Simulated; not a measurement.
## Ni2GeO4 (Fd-3m) at 3 levels of theory

One geometry, relaxed with PBE; plane waves with PAW potentials, scalar-relativistic. Collinear spin, ending at 8.0 μB a primitive cell. +U rows take U_eff Ni 6.20 eV on the d shells. Gaps are the least over mesh and band path; pressure is positive in compression.

```yaml
crystal:
  lattice:
    - [0.00000, 4.15874, 4.15874]
    - [4.15874, 0.00000, 4.15874]
    - [4.15874, 4.15874, 0.00000]
  atoms:
    - { symbol: Ni, position: [0.62500, 0.62500, 0.12500] }
    - { symbol: Ni, position: [0.62500, 0.62500, 0.62500] }
    - { symbol: Ni, position: [0.12500, 0.62500, 0.62500] }
    - { symbol: Ni, position: [0.62500, 0.12500, 0.62500] }
    - { symbol: Ge, position: [0.25000, 0.25000, 0.25000] }
    - { symbol: Ge, position: [0.00000, 0.00000, 0.00000] }
    - { symbol: O, position: [0.37586, 0.37586, 0.87243] }
    - { symbol: O, position: [0.37586, 0.87243, 0.37586] }
    - { symbol: O, position: [0.87243, 0.37586, 0.37586] }
    - { symbol: O, position: [0.37586, 0.37586, 0.37586] }
    - { symbol: O, position: [0.87414, 0.87414, 0.37757] }
    - { symbol: O, position: [0.87414, 0.37757, 0.87414] }
    - { symbol: O, position: [0.37757, 0.87414, 0.87414] }
    - { symbol: O, position: [0.87414, 0.87414, 0.87414] }
```

| level | cutoff (eV) | k mesh | gap (eV) | pressure (GPa) | largest moment (μB) |
| --- | --- | --- | --- | --- | --- |
| PBE | 420 | 6×6×6 | 0.84 | 0.0 | 1.56 |
| PBEsol | 420 | 6×6×6 | 0.66 | -7.8 | 1.54 |
| PBE+U | 420 | 6×6×6 | 1.96 | 2.4 | 1.71 |

The state reached may not be the lowest one. Moments started parallel, and an antiferromagnetic order may lie lower.

It was reached by relaxing an invented guess, and it needn't be the stable form of this composition.

Time and hardware: 5 of the runs behind this (inputs of 14 atoms) took 34 s to 4.9 min of wall time each (median 3.4 min), on one thread of Intel Xeon Platinum 8259CL (Skylake/Cascade Lake). Among them: PBE cell relaxation (2 runs), 34 s to 3.3 min each; PBEsol single point, 3.9 min; PBE+U single point, 4.9 min. The times give a sense of scale, and aren't a controlled comparison. The hosts were shared, so the times are rough. The program was a development build.
